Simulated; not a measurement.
YNiPd: reading a single point

```
CELL_PARAMETERS angstrom
3.52635 5.93077 0.01665
-3.31435 5.80837 0.09661
-0.04899 0.04007 4.20165
ATOMIC_POSITIONS crystal
Ni 0.34177 0.32531 0.47883
Ni 0.66618 0.66734 0.49514
Y 0.59186 0.43374 0.00573
Y 0.43172 0.01111 0.01522
Y 0.99247 0.58397 0.00151
Ni 0.00629 0.02046 0.01159
Pd 0.25643 0.74030 0.51077
Pd 0.76540 0.01123 0.53325
Pd 0.98670 0.24823 0.49399
```

Level: PBE, no spin polarisation; 420 eV; 3×3×4 (shifted by 0.5, 0, 0.5 steps) mesh; fermi-dirac occupations (width 0.1 eV); the program, fixed geometry.

- Electronic structure: It is a metal, with about 5.6 states/eV a cell as the mean within 0.25 eV of the Fermi level, mostly Ni d (36 %), Y d (28 %) and Pd d (17 %).
- Charges: Bader charges in e: Y +1.50 to +1.56, Ni -0.89 to -0.33, Pd -0.85. In the mean Y gives up most and Pd takes most.
- Stress: The pressure is -3.3 GPa (compression positive), so with the atoms held at these fractions the cell would first shrink; the forces are large, so a full relaxation may end otherwise. The principal stresses -7.8, -2.4, 0.3 GPa differ, so its shape would change too.
- Contacts: Ni–Pd at 2.53 Å: least valence density 0.35 e/Å³ and ELF 0.23 there. Pd–Pd at 2.69 Å: least valence density 0.34 e/Å³ and ELF 0.22 there. Ni–Y at 2.74 Å: least valence density 0.24 e/Å³ and ELF 0.18 there. Both are smooth PAW fields, read partly inside the augmentation spheres.

Origin: a cell with some sites substituted, so it need not be a known compound. Caveats: no spin polarisation, so a magnetic state may lie lower; the k mesh is coarse if the cell is a metal.

The run behind this (9 atoms in its input) needed 37 s of wall time on 2 threads (processor not recorded). The program was a development build.
